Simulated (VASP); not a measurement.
The system is PtBr2.

```
Pt Br
1.0
     3.47538   -2.13048    0.00000
     3.47538    2.13048    0.00000
    -0.00342    0.00000    4.90102
Pt Br
1 2
Direct
  0.00000 0.00000 0.00000
  0.68790 0.68790 0.28890
  0.31210 0.31210 0.71110
```

The cell comes from a database or a generator and needn't be the stable form of this composition.

Base run:

| Item | Value |
| --- | --- |
| Program | VASP 6.6.1 |
| Functional | PBEsol |
| Potentials or basis | VASP PAW PBE potentials, release 64 (Pt, Br) |
| Cutoff | 520 eV |
| k mesh | 5 × 5 × 4 |
| Occupations | gaussian, width 0.05 eV |
| Spin | collinear spin, random start |
| Starting moments | [-0.25, 0.0, 0.0] μB |
| Hubbard terms | Pt d U = 3 eV |

Its results: band gap on the k mesh none (metal or under the smearing width); pressure -7.3 GPa; net moment 0.17 μB per cell; site moments Pt +0.10; Br +0.03 μB; largest force 1.409 eV/Å.

Task: The run is repeated on the same cell with these changes: functional from PBEsol to r2SCAN; moments at the start from [-0.25, 0.0, 0.0] to [-0.01, 0.0, 0.0]. What comes out?

Result: Band gap on the k mesh none (metal or under the smearing width); pressure -2.6 GPa; net moment -0.02 μB per cell; site moments Pt -0.18; Br +0.08 μB; largest force 1.342 eV/Å.

Caveats: the PAW data sets were made with another functional, which shifts forces and pressure a little.

Not every run made on this cell is shown here.

Wall times with 3 atoms in the input: PBEsol+U single point, 1.7 min on one MPI rank of AMD EPYC 9R45 (Zen 5); r2SCAN+U single point, 5 min on one MPI rank of Intel Xeon 6975P-C (Granite Rapids). Launch command: `mpirun -np 1 vasp_std > vasp.out`. Each time covers all that its run computed. The hosts were shared with other jobs.
